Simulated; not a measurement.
Method: DFT PBE, scalar-relativistic, plane waves, PAW. Settings: cutoff 420 eV, Γ-centred meshes spaced at most about 0.3 Å⁻¹, and about 0.25 Å⁻¹ or finer for metals (2π included), Gaussian smearing. No spin polarisation in the final relaxations.

These are static total energies at zero pressure. All come from trial cells, and lower structures may exist.

**Question.** These unrelaxed guesses for Ta2Sn are each relaxed within their symmetry. Order them by the energy at which they end, lowest first.
A.

```
Ta Sn
1.0
     4.63482    0.00000    0.00000
    -2.31741    4.01387    0.00000
     0.00000    0.00000    3.24153
Ta Sn
2 1
Direct
  0.33333 0.66667 0.42000
  0.66667 0.33333 0.58000
  0.00000 0.00000 0.00000
```

B.

```
Ta Sn
1.0
     0.00000    3.10645    3.10645
     3.10645    0.00000    3.10645
     3.10645    3.10645    0.00000
Ta Sn
2 1
Cartesian
  1.5532 1.5532 1.5532
  4.6597 4.6597 4.6597
  0.0000 0.0000 0.0000
```

C.

```
Ta Sn
1.0
     0.00000    3.98095    3.98095
     3.98095    0.00000    3.98095
     3.98095    3.98095    0.00000
Ta Sn
4 2
Direct
  0.12500 0.12500 0.12500
  0.62500 0.12500 0.12500
  0.12500 0.12500 0.62500
  0.12500 0.62500 0.12500
  0.50000 0.50000 0.50000
  0.75000 0.75000 0.75000
```

D.

```
Ta Sn
1.0
     4.58700    0.00000    0.00000
     0.00000    4.58700    0.00000
     0.00000    0.00000    2.82047
Ta Sn
2 1
Direct
  0.50000 0.00000 0.50000
  0.00000 0.50000 0.50000
  0.00000 0.00000 0.00000
```

**Answer.** A (ends in P-3m1, 0 meV/atom), C (ends in Fd-3m, cubic Laves (C15) type, 167 meV/atom), D (ends in P4/mmm, 0.47 eV/atom), B (ends in Fm-3m, fluorite type, 0.65 eV/atom). Even the lowest end lies +0.16 eV/atom against the elements.

Spin–orbit coupling, which can matter for Ta, is left out. With atoms moved at random, P-3m1 came back. Other cells relaxed within their symmetry can be saddle points. Some structure types and database cells were kept out of the candidates from the start, so a known form may be missing.

Run times: 4 of the runs behind this (PBE cell relaxation; inputs of 3 to 6 atoms) needed 51 s to 3.7 min of wall time each, on one thread of Intel Xeon at 2.5 GHz (Skylake/Cascade Lake). Launch command: `dft run input.yaml --threads 1 --pin off --max-ram 2560MiB --backend cpu --events-out ev --progress --plain --runs-dir out`. The hosts were shared, and the program was a development build.
